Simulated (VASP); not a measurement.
# FeS₂: spin-polarised run without U

FeS₂, Pnnm (no. 58), 6 atoms in the cell. PBE; PAW potentials Fe, S (PBE set).

Form of DFT+U: none; U: none; Moments started: antiparallel.

## Input

INCAR:
```
ALGO = Normal
AMIX = 0.2
AMIX_MAG = 0.8
BMIX = 1E-4
BMIX_MAG = 1E-4
EDIFF = 1E-6
ENCUT = 520
GGA = PE
ISIF = 2
ISMEAR = 0
ISPIN = 2
LASPH = True
LCHARG = False
LMAXMIX = 4
LORBIT = 11
LREAL = False
LWAVE = False
MAGMOM = 4 -4 0 0 0 0
NELM = 200
PREC = Accurate
SIGMA = 0.05
```

KPOINTS:
```
k-points
0
Gamma
  5 4 7
```

POSCAR:
```
FeS2
1.0
    4.4400000000      0.0000000000      0.0000000000
    0.0000000000      5.3900000000      0.0000000000
    0.0000000000      0.0000000000      3.3700000000
Fe S
2 4
Direct
    0.5000000000      0.5000000000      0.5000000000
    0.0000000000      0.0000000000      0.0000000000
    0.7030000000      0.1250000000      0.5000000000
    0.7970000000      0.6250000000      0.0000000000
    0.2970000000      0.8750000000      0.5000000000
    0.2030000000      0.3750000000      0.0000000000
```

Commands:
```
cat potpaw_PBE.64/Fe/POTCAR potpaw_PBE.64/S/POTCAR > POTCAR
mpirun -np 4 vasp_std > vasp.out
```

## Result

- Gap (eV): 0.82
- Largest site moment (muB): 0.00

The moments started antiparallel.

Limits: The cell is the same for all forms and was relaxed for none; one set of starting moments was run, so another spin state or magnetic order may lie lower.

VASP 6.6.1 took 62 s on 4 cores (AMD EPYC 7R13 (Zen 3)), a shared host.
